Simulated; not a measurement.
**TlBr: relaxation of cell and atoms**

Theory: DFT, PBE, PAW with the program's default frozen-core files, scalar-relativistic.

Command: `dft run input.yaml --threads 1 --pin off --max-ram 2048MiB --backend cpu --events-out ev --progress --plain --runs-dir out` The run took about 25 s on 1 thread of a shared machine.

```yaml
crystal:
  lattice:
    - [0.0, 2.8440312562, 2.8440312562]
    - [2.8440312562, 0.0, 2.8440312562]
    - [2.8440312562, 2.8440312562, 0.0]
  atoms:
    - { symbol: Tl, position: [0.0, 0.0, 0.0] }
    - { symbol: Br, position: [0.5, 0.5, 0.5] }
kpoints:
  mp_grid: { grid: [12, 12, 12] }
scf:
  occupations: { method: fermi_dirac, width: 0.05 }
hamiltonian:
  xc: pbe
  pseudopotentials: { kind: paw }
output:
  forces: true
  stress: true
  write_density: true
  write_potential: true
  elf: true
  volumetric_format: npy
relax:
  f_tol: 0.005
  max_steps: 80
  cell: {}
```

No spin–orbit coupling, which matters for the heavy atoms here.

The cell is built from the rocksalt type as a first guess.

The cutoff is 420 eV; energies and pressures of the walk include the program's estimate of the Pulay term.

Each frame lists the cell vectors (Å), then Cartesian positions (Å); symmetry keeps all forces zero. Free energies count from the first step, -14227.2800 eV.

The walk took 11 evaluations in all; steps that aren't listed are left out.

Step 1: E = 0.0 meV, P = 30.27 GPa

```
cell 0.0000 2.8440 2.8440 2.8440 0.0000 2.8440 2.8440 2.8440 0.0000
Tl    0.0000    0.0000    0.0000
Br    2.8440    2.8440    2.8440
```

Step 2:

```
cell 0.0000 2.9827 2.9827 2.9827 0.0000 2.9827 2.9827 2.9827 0.0000
Tl    0.0000    0.0000    0.0000
Br    2.9827    2.9827    2.9827
```

Step 3: E = -1512.2 meV, P = 7.17 GPa

```
cell 0.0000 3.1213 3.1213 3.1213 0.0000 3.1213 3.1213 3.1213 0.0000
Tl    0.0000    0.0000    0.0000
Br    3.1213    3.1213    3.1213
```

Step 4: E = -1734.5 meV, P = 1.80 GPa

```
cell 0.0000 3.2586 3.2586 3.2586 0.0000 3.2586 3.2586 3.2586 0.0000
Tl    0.0000    0.0000    0.0000
Br    3.2586    3.2586    3.2586
```

Step 5: E = -1754.4 meV, P = 0.18 GPa

```
cell 0.0000 3.3105 3.3105 3.3105 0.0000 3.3105 3.3105 3.3105 0.0000
Tl    0.0000    0.0000    0.0000
Br    3.3105    3.3105    3.3105
```

Step 6: E = -1754.5 meV, P = 0.00 GPa

```
cell 0.0000 3.3163 3.3163 3.3163 0.0000 3.3163 3.3163 3.3163 0.0000
Tl    0.0000    0.0000    0.0000
Br    3.3163    3.3163    3.3163
```

Step 7: E = -1800.0 meV, P = 1.20 GPa (the cell of the step before, solved again on a basis chosen afresh, hence the jump)

Step 8: E = -1813.4 meV, P = 0.48 GPa

```
cell 0.0000 3.3562 3.3562 3.3562 0.0000 3.3562 3.3562 3.3562 0.0000
Tl    0.0000    0.0000    0.0000
Br    3.3562    3.3562    3.3562
```

Step 9: E = -1816.3 meV, P = 0.05 GPa

```
cell 0.0000 3.3839 3.3839 3.3839 0.0000 3.3839 3.3839 3.3839 0.0000
Tl    0.0000    0.0000    0.0000
Br    3.3839    3.3839    3.3839
```

Q: Give the energy, pressure of step 2.

A: E = -980.0 meV, P = 15.77 GPa
```
Tl    0.0000    0.0000    0.0000
Br    2.9827    2.9827    2.9827
```

Q: How does the relaxation end?

A: It converges, with a = 6.775 Å, b = 6.775 Å, c = 6.775 Å, α = 90.00°, β = 90.00°, γ = 90.00° (conventional cell, space group Fm-3m). The last solve (on a basis chosen afresh for the final cell, so its energy is not quite comparable) gives E = -1816.8 meV, P = 0.00 GPa:
```
cell 0.0000 3.3874 3.3874 3.3874 0.0000 3.3874 3.3874 3.3874 0.0000
Tl    0.0000    0.0000    0.0000
Br    3.3874    3.3874    3.3874
```
